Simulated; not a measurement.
This is a single-point calculation with the program on MgTe (rocksalt); the level of theory is r2SCAN. The cell was relaxed with r2SCAN and then strained, so it isn't that functional's minimum.

Input file:
```yaml
crystal:
  lattice:
    - [0.0, 2.9754042787, 2.9754042787]
    - [2.9754042787, 0.0, 2.9754042787]
    - [2.9754042787, 2.9754042787, 0.0]
  atoms:
    - { symbol: Mg, position: [0.0, 0.0, 0.0] }
    - { symbol: Te, position: [0.5, 0.5, 0.5] }
kpoints:
  mp_grid: { grid: [8, 8, 8] }
  band_path:
    path:
      - [0.0, 0.0, 0.0]
      - [0.5, 0.0, 0.5]
      - [0.625, 0.25, 0.625]
      - [0.375, 0.375, 0.75]
      - [0.5, 0.5, 0.5]
      - [0.5, 0.25, 0.75]
      - [-0.070312, 0.0, 0.070313]
      - [0.0, 0.5, 0.5]
    npoints: 1
hamiltonian:
  xc: r2scan
scf:
  occupations: { method: fixed }
  n_extra_bands: 4
output:
  forces: true
  stress: true
  eigenvalues: true
```

Command: `dft run input.yaml --threads 4 --pin off --max-ram 4608MiB --backend cpu --events-out ev --progress --plain --runs-dir out`.

Problem. It took 3.6 s on 4 threads of Intel(R) Xeon(R) Processor @ 2.50GHz (Skylake/Cascade Lake), with other jobs on the host. What peak of host memory did it reach?

Solution. About 0.5 GiB.

Main lines of the log:
```
scf.n_extra_bands = 4 over 13 filled bands (N_el = 26.0): the run solves 17 bands
Functional definition: r2SCAN
Crystal: 2 atoms, lattice volume = 52.683 Å³
Basis set: ecut = 500 eV, 1363 PW (Γ)
Symmetry: 48 space group operations
Space group: Fm-3m (ITA 225)
k-points: 29 of 512
preconditioner: auto → none  [insulator: Δε(μ)=0.920 eV  ℏωp=14.5 eV]
SCF 1 converged in 6 iterations: F = -8923.207714 eV  dr2 = 1.76e-8
NSCF: frozen V_eff on 8 k-points
SCF converged after 6 iterations
Free energy (F): -8923.207714 eV
Fermi energy:    7.463459 eV
--- Per-component energies (eV) ---
  E_band       = -627.882604
  E_kinetic    = 256.769202
  E_local      = -2794.032818
  E_nonlocal   = -214.156092
  E_hartree    = 1351.809536
  E_xc         = -143.009329
  E_vxc        = -151.688116
  E_paw        = -4984.145306
  E_vpaw       = -437.617107
  E_vtau       = 9.225515
  E_ewald      = -2396.701517
  E_core_change = 0.258647
--- Forces (eV/Å), atoms counted from 1 ---
  atom   1  Mg      0.00000      0.00000      0.00000
  atom   2  Te      0.00000      0.00000      0.00000
--- Stress (GPa, compression-positive) ---
       -0.041917       0.000000       0.000000
        0.000000      -0.041917       0.000000
        0.000000       0.000000      -0.041917
  P = ⅓ Tr σ = -0.0419 GPa (-0.419 kbar)
--- Band table (eV; the first three rows and the last of 29) ---
  k-point 0: bands = […, -28.9403, -28.9403, -4.3193, 7.4635, 7.4635, 7.4635, 10.5332, 14.0007, 14.0007, 14.0007]
  k-point 1: bands = […, -28.9401, -28.9401, -4.1839, 6.3250, 7.3686, 7.3686, 11.3313, 13.8782, 14.1741, 14.1741]
  k-point 2: bands = […, -28.9394, -28.9394, -3.8153, 4.5511, 7.1647, 7.1647, 11.6049, 13.3776, 13.3776, 14.7280]
  k-point 28: bands = […, -28.9391, -28.9370, -2.7296, 4.1912, 4.1912, 4.7748, 11.2186, 13.3847, 14.4750, 14.4750]
```

The rows of the band table are 0: (0, 0, 0) = Γ, 1: (0, 0, 1/8), 2: (0, 0, 1/4), 28: (1/4, -1/2, -1/4) = W.

The file bands.tsv (bands near the Fermi energy, numbered from 0, rounded):
```tsv
# k_distance	band_8	band_9	band_10	band_11	band_12	band_13	band_14	band_15	band_16
# fermi_ev = 7.463459
# [0, 0, 0] at k_distance = 0.000000
# [0.5, 0, 0.5] at k_distance = 1.055854
# [0.625, 0.25, 0.625] at k_distance = 1.429155
# [0.375, 0.375, 0.75] at k_distance = 2.075731
# [0.5, 0.5, 0.5] at k_distance = 2.722307
# [0.5, 0.25, 0.75] at k_distance = 3.468908
# [-0.070312, 0, 0.070313] at k_distance = 4.600656
# [0, 0.5, 0.5] at k_distance = 5.520098
# levels_relative_to = fermi_ev
0.000	-36.404	-11.783	0.000	0.000	0.000	3.070	6.537	6.537	6.537
1.056	-36.400	-10.232	-4.155	-1.855	-1.855	0.997	3.580	11.002	11.002
1.429	-36.401	-10.237	-3.697	-3.377	-1.480	2.267	5.767	7.747	9.366
2.076	-36.401	-10.237	-3.697	-3.377	-1.480	2.267	5.767	7.747	9.366
2.722	-36.402	-10.593	-4.881	-0.542	-0.542	3.819	4.957	4.957	6.936
3.469	-36.400	-10.193	-3.272	-3.272	-2.689	3.755	5.921	7.011	7.011
4.601	-36.403	-11.668	-0.916	-0.270	0.001	3.849	6.249	6.700	6.854
5.520	-36.400	-10.232	-4.155	-1.855	-1.855	0.997	3.580	11.002	11.002
```
In order the rows are Γ, X, U, K, L, W, Γ–K (0.19), X.

r2SCAN gives an indirect gap of 1.00 eV, from Γ–K (0.19 of the way from Γ) to X; the least direct gap is 2.85 eV at X. The mean stress is close to zero (-0.04 GPa).

The calculation is spin-unpolarised, and the structure need not be a phase that has been made.

Spin-orbit coupling is left out, which matters wherever the heavy atoms make up the band edges.
